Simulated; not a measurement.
# ThGeO4 (zircon): other levels of theory at one geometry

One table from this session's results is given with a row withheld; the runs are named, their logs left out.

Computed with an electronic-structure code (DFT at several levels, plane waves, PAW, unless a step's input says otherwise).

### The structure to begin with

Symmetry: I4_1/amd, No. 141, tetragonal system. The conventional cell has a = 7.308 Å, b = 7.308 Å, c = 6.597 Å, α = 90.00°, β = 90.00°, γ = 90.00°. Ge (site symmetry -4m2) has 4 O at 1.78 Å as nearest neighbours. Th (site symmetry -4m2) is surrounded by 8 O at 2.37 to 2.50 Å. Around O (site symmetry m) lie 1 Ge at 1.78 Å and 2 Th at 2.37 to 2.50 Å.

As a file:

```xyz
12
Lattice="-3.6539 3.6539 3.2986 3.6539 -3.6539 3.2986 3.6539 3.6539 -3.2986" Properties=species:S:1:pos:R:3 pbc="T T T"
Ge    0.0000    0.0000    3.2986
Ge    3.6539    0.0000    1.6493
Th    0.0000    3.6539    1.6493
Th    0.0000    0.0000    0.0000
O     3.6539    2.3233   -1.1817
O     3.6539    1.3305    2.8311
O     3.6539   -1.3305    2.8311
O     0.0000    1.3305    2.1169
O     1.3305    0.0000    4.4804
O     4.9844    0.0000    0.4676
O     2.3233    0.0000    0.4676
O     2.3233    3.6539    1.1817
```

An earlier run at PBE left this cell at 14.680 Å³/atom and 0.02 GPa (4×4×4 mesh), mesh gap 3.88 eV.

Levels to run: PBE+SOC; r²SCAN; PBEsol; LDA. Hardware: 8 threads of an x86-64 CPU, shared host.

The first run:

The input, input.yaml:

```yaml
crystal:
  lattice:
    - [-3.6538802012, 3.6538802012, 3.2986448362]
    - [3.6538802012, -3.6538802012, 3.2986448362]
    - [3.6538802012, 3.6538802012, -3.2986448362]
  atoms:
    - { symbol: Ge, position: [0.5, 0.5, 0.0] }
    - { symbol: Ge, position: [0.25, 0.75, 0.5] }
    - { symbol: Th, position: [0.75, 0.25, 0.5] }
    - { symbol: Th, position: [0.0, 0.0, 0.0] }
    - { symbol: O, position: [0.1388016415, 0.3208751565, 0.817926485] }
    - { symbol: O, position: [0.6111983585, 0.9291248435, 0.682073515] }
    - { symbol: O, position: [0.2470513285, 0.9291248435, 0.317926485] }
    - { symbol: O, position: [0.5029486715, 0.3208751565, 0.182073515] }
    - { symbol: O, position: [0.6791248435, 0.8611983585, 0.182073515] }
    - { symbol: O, position: [0.0708751565, 0.7529486715, 0.682073515] }
    - { symbol: O, position: [0.0708751565, 0.3888016415, 0.317926485] }
    - { symbol: O, position: [0.6791248435, 0.4970513285, 0.817926485] }
basis:
  ecutwfc: 420
  ecutrho_ratio: 4
kpoints:
  mp_grid: { grid: [4, 4, 4] }
hamiltonian:
  xc: pbe
scf:
  occupations: { method: gaussian, width: 0.05 }
output:
  forces: true
  stress: true
  eigenvalues: true
  populations: true
  hubbard: { sites: [{ species: Th, l: f }] }
  dos: { projected: true, de: 0.02 }
magnetization:
  noncollinear: true
  spin_orbit: true
```

Steps of the session up to this table: PBE+SOC; r²SCAN; PBEsol; LDA.

One table of the session follows, with a row left open; its other results are not shown here.

| level | gap on the mesh (eV) | pressure (GPa) |
| --- | --- | --- |
| PBE | 3.88 | 0.0 |
| LDA | ? | ? |
| PBEsol | 3.77 | -4.9 |
| PBE+SOC | 3.81 | -0.1 |
| r²SCAN | 4.48 | -3.9 |

**Question.** Estimate the row for LDA.

**Answer.** gap on the mesh (eV): 3.71; pressure (GPa): -8.9. In the column «gap on the mesh (eV)» it is the lowest.

The pressure runs from -8.9 GPa (LDA) to 0.0 GPa (PBE); a negative pressure means that level wants a smaller cell, a positive one a larger cell. The gap is widest with r²SCAN (4.48 eV) and narrowest with LDA (3.71 eV). Total energies of different levels have different zeros and can't be compared.

Wall time of the runs with 12 atoms in the input: LDA single point, 6.3 s; PBEsol single point, 6.7 s; r2SCAN single point, 14 s; PBE single point, 24 s; PBE single point with spin-orbit coupling, 30 s. They ran on 8 threads (processor not recorded). This isn't a like-for-like benchmark. The program was a development build.
